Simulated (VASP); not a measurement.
The system is DyN.

```
CELL_PARAMETERS angstrom
0.00000 2.45250 2.45250
2.45250 0.00000 2.45250
2.45250 2.45250 0.00000
ATOMIC_POSITIONS crystal
Dy 0.50000 0.50000 0.50000
N 0.00000 0.00000 0.00000
```

The cell comes from a database or a generator and needn't be the stable form of this composition.

Base run:

| Quantity | Value |
| --- | --- |
| Program | VASP 6.6.1 |
| Functional | PBEsol |
| Potentials or basis | VASP PAW PBE potentials, release 64 (Dy, N) |
| Cutoff | 520 eV |
| k mesh | 7 × 7 × 7 |
| Occupations | gaussian, width 0.05 eV |
| Spin | collinear spin, typed start |
| Starting moments | [5.0, 0.0] μB |
| Hubbard terms | Dy f U = 6.0 eV, J = 0.5 eV |

Its results: band gap on the k mesh none (metal or under the smearing width); pressure -3.2 GPa; net moment 4.97 μB per cell; site moments Dy +4.79; N +0.06 μB.

Task: The run is repeated on the same cell with these changes: spin from collinear spin, typed start to collinear spin, twin_end start; moments at the start from [5.0, 0.0] to [5.46, -0.08]. What comes out?

Result: Band gap on the k mesh none (metal or under the smearing width); pressure -8.4 GPa; net moment 5.04 μB per cell; site moments Dy +4.95; N +0.02 μB.

Caveats: the magnetic or orbital state may not be the lowest; the PAW data sets were made with another functional, which shifts forces and pressure a little; spin-orbit coupling is left out, which moves the levels of the heavy elements.

Run times: of two timed runs behind this (PBEsol+U single point; inputs of 2 atoms), the shorter took 68 s of wall time and the longer 72 s, on one MPI rank of Intel Xeon 6975P-C (Granite Rapids). Launch command: `mpirun -np 1 vasp_std > vasp.out`. The hosts were shared with other jobs, which can slow a run.
